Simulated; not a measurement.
# Energy ranking of BC structures

All numbers below come from DFT PBE+D3(BJ), scalar-relativistic, plane waves, PAW. All cells share a 420 eV cutoff and Γ-centred k meshes spaced at most about 0.3 Å⁻¹ (about 0.25 or finer for metals, 2π included). No spin polarisation.

Formation energies are uncorrected and refer to the elements' standard structures at the same level.

All energies are static (0 K, no zero-point motion). Larger cells and other orderings weren't all tried, so the list isn't exhaustive. For metals, differences of a few meV/atom aren't resolved. In P-6m2 an odd number of electrons in the primitive cell allows no gap without spin; a larger cell or a magnetic state could open one.

Invented guesses were relaxed alike, and ends that match in structure were merged. ΔE counts from the first row. Coordination counts C atoms around B (those within 1.25 times the shortest such distance or 1.15 times the sum of covalent radii, 1.27 where that leaves under three; a plus sign parts nearer from farther groups). The ends were matched against large subsets of the Crystallography Open Database and the Materials Project, so a missing match doesn't prove that a structure is unreported.

| # | reached from | type and space group | atoms | Å³/atom | coordination | ΔE (meV/atom) | gap on mesh (eV) | in databases |
| --- | --- | --- | --- | --- | --- | --- | --- | --- |
| 1 | a relaxed cell, shaken at random and relaxed again | C2/m (No. 12) | 4 | 7.6 | B 3+1 | 0 | 0.00 | no match |
| 2 | sheets of the BC type stacked, one a cell | P-6m2 (No. 187) | 2 | 7.6 | B 3 | 145 | 0.00 | no match |
| 3 | sheets of the BC type stacked in turn | P6_3/mmc (No. 194) | 4 | 7.5 | B 3 | 145 | 0.00 | no match |
| 4 | sheets of the BC type stacked in turn | P6_3/mmc (No. 194) | 4 | 7.8 | B 3 | 291 | 0.00 | no match |

The lowest: Space group C2/m (No. 12), monoclinic, a = 4.742 Å, b = 2.758 Å, c = 4.894 Å, β = 109.2°. B is surrounded by 3 C at 1.57–1.60 Å and 1 C at 1.86 Å; C is surrounded by 3 B at 1.57–1.60 Å, 1 C at 1.78 Å and 1 B at 1.86 Å. Its energy over the elements is +0.31 eV/atom. It can't be a ground state, since the elements alone are lower. An observed structure of this formula, if there is one, may be missing.

```xyz
4
Lattice="2.3711 -1.3789 0.0000 2.3711 1.3789 0.0000 -1.6135 0.0000 4.6208" Properties=species:S:1:pos:R:3 pbc="T T T"
B     1.9486    0.0000    3.7594
B     1.1801    0.0000    0.8614
C     0.3811    0.0000    3.8150
C     2.7476    0.0000    0.8058
```

The second: Space group P-6m2 (No. 187), hexagonal, a = 2.714 Å, c = 2.382 Å. B is surrounded by 3 C at 1.57 Å; C is surrounded by 3 B at 1.57 Å. Counting C atoms around B, the first has B 3+1 and the second has B 3. Shaken at random and relaxed again, row 4 falls into row 1, 291 meV/atom lower, so it is a saddle point or a shallow minimum. Cells without such a test can be saddle points. Some candidate types were left out of the draw beforehand, so a known form may be missing.
